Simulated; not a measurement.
Theory: DFT PBE, scalar-relativistic, plane waves, PAW. All cells share a 420 eV cutoff and Γ-centred k meshes spaced about 0.3 Å⁻¹ or finer (0.25 for metals, 2π included). No spin polarisation.

These are static total energies at zero pressure.

Two forms of Cs₃InO₂ were relaxed alike.

A. Space group Pmm2 (No. 25), orthorhombic, a = 3.642 Å, b = 6.662 Å, c = 8.482 Å. Around Cs on its first site lie 2 O at 2.73 Å, 4 Cs at 3.64–3.75 Å, 4 O at 3.86 Å, 2 In at 3.89 Å, 1 Cs at 4.02 Å, 1 Cs at 4.47 Å, 6 Cs at 5.23–5.42 Å and 4 In at 5.33 Å; Cs on its second site has 2 O at 2.69 Å, 2 Cs at 3.64 Å, 3 Cs at 4.02–4.04 Å, 2 In at 4.14 Å and 1 Cs at 4.47 Å; Cs on its third site has 2 O at 3.02 Å, 4 Cs at 3.64–3.75 Å, 1 In at 3.74 Å, 4 O at 3.81 Å, 2 Cs at 4.04 Å, 1 In at 4.74 Å, 2 In at 5.22 Å and 8 Cs at 5.23–5.44 Å; In has 2 O at 2.26 Å, 2 In at 3.64 Å, 3 Cs at 3.74–3.89 Å and 2 Cs at 4.14 Å; around O on its first site lie 2 In at 2.26 Å and 2 Cs at 3.02 Å; 1 more site not described.

B. Space group Amm2 (No. 38), orthorhombic, a = 3.748 Å, b = 10.658 Å, c = 11.061 Å. Around Cs on a site of symmetry mm2 lie 1 O at 2.69 Å, 2 O at 3.08 Å, 1 In at 3.71 Å, 2 Cs at 3.75 Å and 8 Cs at 4.43–4.48 Å; around Cs on a site of symmetry m lie 2 O at 2.76 Å, 3 Cs at 3.56–3.75 Å, 1 O at 3.59 Å, 4 In at 4.41–4.51 Å, 4 Cs at 4.43–4.48 Å and 2 Cs at 5.17 Å; In is surrounded by 2 O at 2.26 Å and 1 Cs at 3.71 Å; O on its first site has 2 In at 2.26 Å and 2 Cs at 3.08 Å; O on its second site has 5 Cs at 2.69–2.76 Å.

Task: Which form is favoured at zero pressure, and by what margin per atom?

Result: B is lower, by 9 meV/atom. A has space group Pmm2 (No. 25), 34.3 Å³/atom and a gap of 1.03 eV on its mesh; B has space group Amm2 (No. 38), 36.8 Å³/atom and a gap of 0.98 eV. Counting O atoms around Cs and In (those within 1.25 times the shortest such distance or 1.15 times the sum of covalent radii; a plus sign parts nearer from farther groups; a slash parts the counts of unlike sites), A has Cs 2, In 2 and B has Cs 2/1+2, In 2. The lower one is the more open, so pressure narrows the difference. Both come from trial cells of a structure search, whose lowest cell (Pm, 35.3 Å³/atom) lies 73 meV/atom below the lower of the two.

Kohn–Sham gaps at this level usually fall short of measured ones. B has imaginary phonons (to 26i cm⁻¹), so it is a saddle point at this level. Other cells relaxed within their symmetry can be saddle points. Some structure types and database cells were kept out of the candidates from the start, so a known form may be missing.

Wall times, where recorded: PBE cell relaxation (3 runs, 6 to 12 atoms), 68 s to 3.6 min each on 1 to 4 threads; PBE phonon run, 11 min on 3 threads. They ran on AMD EPYC 7R43 (Zen 3). Launch command of the longest: `dft run input.yaml --threads 3 --pin off --max-ram 7680MiB --backend cpu --events-out ev --progress --plain --runs-dir out`. Each time covers all that its run computed. The hosts were shared, so the times are rough. The program was a development build.
